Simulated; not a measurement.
Theory: DFT PBE, scalar-relativistic, plane waves, PAW. Cutoff 420 eV, Γ-centred meshes of about 0.25 Å⁻¹ or finer for metals and 0.3 Å⁻¹ for insulators (2π included), Gaussian smearing. No spin polarisation.

All energies are static (0 K, no zero-point motion).

Compare these two cells of Cd₂O, each relaxed at this level.

A.

```
CELL_PARAMETERS angstrom
1.69940 0.98115 5.49614
-1.69940 0.98115 5.49614
0.00000 -1.96230 5.49614
ATOMIC_POSITIONS crystal
Cd 0.08219 0.08219 0.08219
Cd 0.91781 0.91781 0.91781
O 0.50000 0.50000 0.50000
```

B.

```
CELL_PARAMETERS angstrom
1.71521 -10.14438 0.00000
1.71521 10.14438 0.00000
0.00000 0.00000 3.32241
ATOMIC_POSITIONS crystal
Cd 0.79924 0.20076 0.75000
Cd 0.20076 0.79924 0.25000
Cd 0.55768 0.44232 0.75000
Cd 0.44232 0.55768 0.25000
O 0.12738 0.87262 0.75000
O 0.87262 0.12738 0.25000
```

Problem. Which is lower in energy, and by how much?

Solution. They are level within the accuracy (4 meV/atom apart, with B the lower in these runs). A has space group R-3m (No. 166), 18.3 Å³/atom and no gap on its mesh; B has space group Cmcm (No. 63), 19.3 Å³/atom and no gap. Counting O atoms around Cd (those within 1.25 times the shortest such distance or 1.15 times the sum of covalent radii), A has Cd 3 and B has Cd 2. Both come from trial cells of a structure search, whose lowest cell (P-3m1, 16.9 Å³/atom) lies 54 meV/atom below the lower of the two.

For metals, differences of a few meV/atom aren't resolved. Trial moments fell under 0.15 μB along the way in R-3m and Cmcm; another start might hold them. Cells relaxed within their symmetry can be saddle points. Some candidate types were left out of the draw beforehand, so a known form may be missing.

Wall time of the runs with 3 to 6 atoms in the input, where recorded: PBE single point (4 runs), 5 to 37 s each; PBE cell relaxation (3 runs), 32 s to 3.8 min each. They ran on one thread of Intel Xeon Platinum 8488C (Sapphire Rapids). Launch command: `dft run input.yaml --threads 1 --pin off --max-ram 2560MiB --backend cpu --events-out ev --progress --plain --runs-dir out`. Each time covers all that its run computed. The hosts were shared, so the times are rough. The program was a development build.
